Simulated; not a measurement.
Two states of TiTe

```
Ti Te
1.0
     5.93421    2.96711    2.96711
     2.96711    5.93421    2.96711
     2.96711    2.96711    5.93421
Ti Te
2 2
Cartesian
  0.0000 0.0000 0.0000
  5.9342 5.9342 5.9342
  2.9671 2.9671 2.9671
  8.9013 8.9013 8.9013
```

Level: PBE; 420 eV; 6×6×6 Γ-centred mesh; fermi-dirac occupations (width 0.1 eV); the program, fixed geometry.

State A: Ti1 up, Ti2 down (collinear spin). State B: Ti1 up, Ti2 up (collinear spin).

Problem. Compare the two self-consistent states.

Solution. State A is lower by 32.4 meV an atom at zero smearing; in free energy at this smearing B lies +27.7 meV an atom from A.

```tsv
state	free energy (meV/atom)	largest moment in a small sphere (μB)	net moment (μB/cell)	gap on mesh (eV)	pressure (GPa)	largest force (eV/Å)
A	0.0	1.47	0.00	metal	-4.9	0.00
B	27.7	1.48	3.52	metal	-4.8	0.00
```

Origin: a known structure type with other elements, at an estimated volume, so it need not be a known compound.

Of two timed runs behind this (inputs of 4 atoms), the shorter needed 77 s of wall time and the longer 80 s, on one thread (processor not recorded). The program was a development build.
